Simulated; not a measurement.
**Choice of functional: BN**

```xyz
2
Lattice="0.0000 1.8124 1.8124 1.8124 0.0000 1.8124 1.8124 1.8124 0.0000" Properties=species:S:1:pos:R:3 pbc="T T T"
B     0.0000    0.0000    0.0000
N     0.9062    0.9062    0.9062
```

Atom numbers follow the list: B1, N2.

The cell was built from the zincblende type and relaxed in the same program, and has space group F-43m; it needn't be a known or the stable phase.

One fixed cell is solved with several functionals by LAPW (all electrons), scalar-relativistically. A positive pressure means that the functional wants a larger cell.

Numerical set-up: a Γ-centred 16×16×16 k mesh, Fermi–Dirac smearing of 0.03 eV, basis error target 0.25 meV/atom, no spin polarisation.

Task: One of the runs gave P (GPa) = -4.72, gap over the k mesh and a high-symmetry path (eV) = 4.98, lowest level at Γ above −25 eV, from the valence-band top or, without a gap, the Fermi level (eV) = -21.20. Which setting was it?
A. r²SCAN
B. PBEsol
C. LDA
D. PBE

Result: A. The full set:
```tsv
setting	P (GPa)	gap over the k mesh and a high-symmetry path (eV)	lowest level at Γ above −25 eV, from the valence-band top or, without a gap, the Fermi level (eV)
PBE	-0.01	4.46	-20.14
LDA	-13.72	4.34	-19.98
PBEsol	-5.90	4.28	-20.16
r²SCAN	-4.72	4.98	-21.20
```

Timing: 4 timed runs behind this (inputs of 2 atoms) took 19 to 22 s of wall time each, on one thread (processor not recorded). Launch command of the longest: `dft run input.yaml --threads 1 --pin off --max-ram 2048MiB --backend cpu --events-out ev --progress --plain --runs-dir out`. The program was a development build.
